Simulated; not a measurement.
Molecular dynamics on a 2×2×2 supercell (16 atoms) of CaO (zincblende), relaxed with r2SCAN. Forces come from PBEsol in a PAW code: Langevin thermostat and barostat (NPT), 800 K, steps of 1.5 fs. Spin polarisation is off, nuclei are classical, and the run is far too short for thermal averages. The structure comes from a prototype and may be hypothetical.

```yaml
crystal:
  lattice:
    - [0.0, 5.2134634832, 5.2134634832]
    - [5.2134634832, 0.0, 5.2134634832]
    - [5.2134634832, 5.2134634832, 0.0]
  atoms:
    - { symbol: Ca, position: [0.0, 0.0, 0.0] }
    - { symbol: O, position: [0.125, 0.125, 0.125] }
    - { symbol: Ca, position: [0.0, 0.0, 0.5] }
    - { symbol: O, position: [0.125, 0.125, 0.625] }
    - { symbol: Ca, position: [0.0, 0.5, 0.0] }
    - { symbol: O, position: [0.125, 0.625, 0.125] }
    - { symbol: Ca, position: [0.0, 0.5, 0.5] }
    - { symbol: O, position: [0.125, 0.625, 0.625] }
    - { symbol: Ca, position: [0.5, 0.0, 0.0] }
    - { symbol: O, position: [0.625, 0.125, 0.125] }
    - { symbol: Ca, position: [0.5, 0.0, 0.5] }
    - { symbol: O, position: [0.625, 0.125, 0.625] }
    - { symbol: Ca, position: [0.5, 0.5, 0.0] }
    - { symbol: O, position: [0.625, 0.625, 0.125] }
    - { symbol: Ca, position: [0.5, 0.5, 0.5] }
    - { symbol: O, position: [0.625, 0.625, 0.625] }
kpoints:
  mp_grid: { grid: [2, 2, 2] }
hamiltonian:
  xc: pbesol
scf:
  occupations: { method: fermi_dirac, width: 0.069 }
md:
  ensemble: npt_langevin
  temperature: 800
  timestep: 1.5
  n_steps: 30
  initial_velocities: maxwell_boltzmann
  seed: 3767
```

Command: `dft run input.yaml --threads 4 --pin off --max-ram 3686MiB --backend cpu --events-out ev --progress --plain --runs-dir out`.

Task: What wall time did it need on 4 threads of Arm Neoverse N1 (shared host), and how much host memory at the peak?

Result: About 2.4 min, with a peak of 0.94 GiB.

```csv
step,t (fs),T (K),free energy F from step 0 (meV/atom),kinetic energy (meV/atom),pressure (GPa),volume (Å³/atom),largest force (eV/Å)
0,0,750,0.0,96.9,-0.96,17.71,0.00
1,1.5,814,0.7,105.2,-0.90,17.71,0.21
2,3,780,2.8,100.8,-0.90,17.72,0.40
3,4.5,763,6.1,98.7,-0.89,17.73,0.58
4,6,791,10.6,102.2,-0.83,17.74,0.73
5,7.5,740,16.1,95.7,-0.79,17.74,0.88
6,9,744,22.3,96.2,-0.68,17.75,1.03
7,10.5,688,29.1,88.9,-0.60,17.75,1.17
8,12,666,36.3,86.1,-0.48,17.75,1.30
9,13.5,614,43.7,79.4,-0.37,17.74,1.42
10,15,471,50.2,60.9,-0.36,17.74,1.53
11,16.5,405,55.4,52.4,-0.32,17.74,1.62
12,18,422,59.7,54.6,-0.27,17.74,1.68
13,19.5,464,63.0,59.9,-0.22,17.75,1.72
14,21,387,65.3,50.1,-0.29,17.75,1.72
15,22.5,369,66.3,47.7,-0.33,17.74,1.70
16,24,401,66.9,51.9,-0.34,17.73,1.65
17,25.5,453,66.8,58.5,-0.35,17.73,1.66
18,27,540,65.9,69.8,-0.36,17.72,1.65
19,28.5,538,64.8,69.5,-0.45,17.72,1.62
20,30,555,63.8,71.8,-0.53,17.71,1.58
21,31.5,533,62.9,68.9,-0.63,17.70,1.55
22,33,563,61.9,72.7,-0.68,17.69,1.51
23,34.5,549,60.8,71.0,-0.78,17.68,1.47
24,36,536,59.6,69.3,-0.86,17.67,1.43
25,37.5,501,58.8,64.8,-0.95,17.66,1.40
26,39,511,58.4,66.1,-0.98,17.64,1.39
27,40.5,552,58.8,71.4,-0.96,17.63,1.39
28,42,513,59.7,66.3,-0.97,17.61,1.41
29,43.5,486,60.9,62.8,-0.95,17.59,1.41
30,45,507,62.2,65.5,-0.88,17.57,1.41
```

The temperature starts at 750 K, is lowest at step 15 (369 K, 22.5 fs) and ends at 507 K. The thermostat hasn't had time to restore it. The atoms start on their lattice sites with kinetic energy alone, so much of it first passes into potential energy.

Positions (Å) and forces (eV/Å) at step 30:
```
cell (Å): 0.000 5.200 5.200; 5.200 0.000 5.200; 5.200 5.200 0.000
Ca   0.198  -0.050   0.242    -0.023   0.061  -0.754
O    1.512   1.404   1.494    -0.991   0.138  -0.526
Ca   2.525   2.756  -0.096     0.037  -0.477   0.891
O    3.966   3.762   1.281     0.039   0.706   0.172
Ca   2.784   0.012   2.635    -0.185   0.194  -0.673
O    4.042   1.238   3.959     0.834  -0.329   0.287
Ca   5.209   2.653   2.683     0.850  -0.788  -0.139
O    6.551   4.108   3.845    -0.799  -0.141   0.023
Ca  -0.124   2.675   2.579     0.292  -0.249  -0.487
O    1.297   3.676   3.967    -0.722   0.948  -0.336
Ca   2.592   4.963   2.638    -0.324   0.933  -0.069
O    3.711   6.616   3.867     0.237  -0.318  -0.676
Ca   2.573   2.389   5.070     0.301   0.116   1.372
O    3.794   3.948   6.226     0.396  -0.290   0.546
Ca   5.098   5.420   5.128     0.179  -0.760   0.118
O    6.526   6.343   6.549    -0.122   0.258   0.252
```
